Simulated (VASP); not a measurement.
CsRu2:

```
Cs Ru
1.0
     4.98412    0.00000    0.00000
     0.00000    4.98412    0.00000
     0.00000    0.00000    3.06465
Cs Ru
1 2
Cartesian
  0.0000 0.0000 0.0000
  2.4921 0.0000 1.5323
  0.0000 2.4921 1.5323
```

The cell was built by a generator and needn't be a form met in nature.

| Item | Value |
| --- | --- |
| Program | VASP 6.6.1 |
| Task | relaxation of cell and atoms |
| Functional | PBE |
| Potentials or basis | VASP PAW PBE potentials, release 64 (Cs_sv, Ru_pv) |
| Cutoff | 600 eV |
| k mesh | 6 × 6 × 9 |
| Occupations | methfessel-paxton, width 0.1 eV |
| Spin | no spin polarisation |

At the start: pressure -4.8 GPa; volume 25.38 Å³/atom.

Question: Where does the relaxation end?

Answer: Over 33 steps the energy falls by 1595.2 meV/atom and the volume is 23.13 Å³/atom (-8.9 %); space group P4/mmm (No. 123, to 0.05 Å).

Step by step:
| step | energy change (eV) | largest force (eV/Å) | pressure (GPa) | volume (Å³) |
| --- | --- | --- | --- | --- |
| 1 | 0.0000 | 0.0000 | -4.84 | 76.13 |
| 2 | -0.2706 | 0.0000 | -0.32 | 67.94 |
| 3 | -0.3031 | 0.0000 | 2.75 | 64.98 |
| 4 | -0.4687 | 0.0000 | 2.93 | 63.68 |
| 5 | -0.6211 | 0.0000 | 5.69 | 61.68 |
| 6 | -1.2352 | 0.0000 | 18.31 | 56.45 |
| 7 | 3.5128 | 0.0000 | 149.94 | 42.55 |
| 8 | -1.3676 | 0.0000 | 30.01 | 53.57 |
| 9 | -0.5210 | 0.0000 | 66.87 | 48.40 |
| 10 | -1.0067 | 0.0000 | 51.63 | 50.12 |
| 11 | -1.0193 | 0.0000 | 51.91 | 50.12 |
| 12 | -1.0543 | 0.0000 | 52.82 | 50.10 |
| 13 | -1.1142 | 0.0000 | 55.11 | 50.04 |
| 14 | -1.1968 | 0.0000 | 59.62 | 49.87 |
| 15 | -1.1189 | 0.0000 | 71.82 | 49.31 |
| 16 | -1.2909 | 0.0000 | 70.67 | 49.72 |
| 17 | -1.6528 | 0.0000 | 69.40 | 50.89 |
| 18 | -1.4894 | 0.0000 | 66.90 | 52.94 |
| 19 | -1.7479 | 0.0000 | 68.16 | 51.89 |
| 20 | -2.1886 | 0.0000 | 60.77 | 52.98 |
| 21 | -3.2587 | 0.0000 | 41.59 | 56.32 |
| 22 | -4.4477 | 0.0000 | 13.69 | 63.43 |
| 23 | -4.0400 | 0.0000 | -17.83 | 79.39 |
| 24 | -4.6667 | 0.0000 | -1.53 | 69.39 |
| 25 | -4.6690 | 0.0000 | -0.35 | 68.86 |
| 26 | -4.7045 | 0.0000 | 0.08 | 68.76 |
| 27 | -4.7686 | 0.0000 | 1.39 | 68.46 |
| 28 | -4.7234 | 0.0000 | 3.54 | 67.78 |
| 29 | -4.7779 | 0.0000 | 2.19 | 68.25 |
| 30 | -4.7781 | 0.0000 | 2.08 | 68.27 |
| 31 | -4.7822 | 0.0000 | 1.39 | 68.64 |
| 32 | -4.7848 | 0.0000 | -0.65 | 69.74 |
| 33 | -4.7855 | 0.0000 | 0.02 | 69.39 |

Final structure:
```
Cs Ru
1.0
     3.51830    0.00000    0.00000
     0.00000    3.51830    0.00000
     0.00000    0.00000    5.60544
Cs Ru
1 2
Direct
  0.00000 0.00000 0.00000
  0.50000 0.00000 0.50000
  0.00000 0.50000 0.50000
```

Time and hardware: the PBE cell relaxation behind this (3 atoms in its input) took 15 min of wall time on one MPI rank of Intel Xeon 6975P-C (Granite Rapids). Launch command: `mpirun -np 1 vasp_std > vasp.out`. The host was shared, so the time is rough.
